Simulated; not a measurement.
**YbSe: reading a single point**

```
Yb Se
1.0
    -2.99383    5.93472    3.00508
     2.94327   -2.95018    5.92525
     3.02435    2.99235   -0.01946
Yb Se
4 4
Direct
  0.25006 0.39225 0.91226
  0.25573 0.91148 0.34104
  0.77522 0.12916 0.62047
  0.78821 0.60752 0.10111
  0.03204 0.96512 0.96878
  0.98808 0.48211 0.50632
  0.46235 0.76468 0.77005
  0.50914 0.28761 0.18473
```

Level: PBE, with U = 6.58 eV and J = 0.73 eV on Yb f (all-electron-ortho-atomic projectors), collinear spin; 420 eV; 3×3×5 (shifted by 0.5, 0, 0.5 steps) mesh; cold occupations (width 0.0281 eV); the program, fixed geometry.

The state carries no moments; the state need not be the lowest.

**Band edges.** Within 0.7 eV of the edges, the states project mainly on Yb f (90 %) below the gap and on Yb d (84 %) above it.
**Contacts.** Yb–Se at 2.64 Å: least valence density 0.36 e/Å³ and ELF 0.18 there. Both are smooth PAW fields, read partly inside the augmentation spheres.
**Forces.** The largest is on Se5: 2.38 eV/Å, components (1.32, -1.94, 0.42). It makes 136° with the line to a nearest neighbour, Yb2 at 2.64 Å, pointing away from it.
**Stress.** The pressure is 3.1 GPa (compression positive), so with the atoms held at these fractions the cell would first expand; the forces are large, so a full relaxation may end otherwise. The principal stresses 2.0, 2.6, 4.6 GPa differ, so its shape would change too.
**Electronic structure.** The gap on the k mesh is 1.61 eV; the mesh may miss the band edges, so the true gap of this level can be smaller.

Origin: a strained cell with displaced atoms, so it need not be a known compound. Caveats: the input typed no starting moments; an odd or shifted mesh can miss the band edges, so this level's true gap may be smaller; atoms or cell far from equilibrium.

The run behind this (8 atoms in its input) took 94 s (wall time) on one thread (processor not recorded). The program was a development build.
